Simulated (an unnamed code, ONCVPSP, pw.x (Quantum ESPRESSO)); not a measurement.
## From atom to crystal: ONCV potential for ruthenium (Ru)

- Element: Ru (Z = 44)
- Generator: ONCVPSP 4.0.1.1 (patched build)
- Type: optimised norm-conserving Vanderbilt (ONCV)
- Functional: PBE
- Relativity: scalar-relativistic
- Frozen core: [Ar] 3d10
- Valence charge: 16
- Reference configuration: 4s2 4p6 4d7 5s1
- Partial waves: 4s+5s: rc 1.90 bohr, ncon 4, nbas 8, qcut 6.3 1/bohr, 3 projectors, debl 3.7 Ha; 4p: rc 1.80 bohr, ncon 4, nbas 7, qcut 7.3 1/bohr, local; 4d: rc 2.00 bohr, ncon 4, nbas 8, qcut 9.3 1/bohr, 1 projector
- Local potential: the p channel
- Core correction: Teter function, fcfact 3.75, rcfact 1.25

Crystal test: fcc Ru in pw.x 7.5, no spin, 15³ k-points, Fermi–Dirac smearing 0.01 Ry, cutoffs 70/280 Ry. The reference is all-electron LAPW (unnamed code) with the same functional, mesh and smearing; V0 and B0 come from Birch–Murnaghan fits to the pressures at five volumes. Errors are pseudo minus all-electron; Δ is the rms difference of the E(V) curves that follow from these fits, minima aligned, over ±6 % about the mean V0. Mesh and smearing are coarse, so the numbers serve the comparison and aren't converged zero-temperature values; the lattice is a test structure that the element need not adopt.

```tsv
V (Å³/atom)	P all-electron (GPa)	P pseudo (GPa)
13.123	18.67	6.90
13.469	9.10	-1.98
13.814	0.83	-9.62
14.159	-6.32	-16.17
14.505	-12.49	-21.82
```

All-electron: a0 = 3.812 Å (V0 = 13.85 Å³/atom), B0 = 303.1 GPa.

Pseudopotential: mean pressure error (GPa): -10.50; a0 (Å): 3.769; a0 error (%): -1.13; B0 error (%): +9.0; Δ (meV/atom): 32.1. This is a poor potential for the solid.

Task: At the middle volume, how do free energy and pressure move when the wave cutoff is lowered (ecutrho kept at four times it)?

Result:

| cutoff (Ry) | shift of F (meV/atom) | shift of P (GPa) |
| --- | --- | --- |
| 32 | +2739.4 | -123.84 |
| 42 | +459.2 | -30.12 |
| 56 | +20.0 | -2.21 |

The run at the middle volume (120 k-points, 8 iterations) took about 11 s on one core of a shared host (AMD EPYC 9R45 96-Core Processor, 96 threads, 376 GiB, load 56).
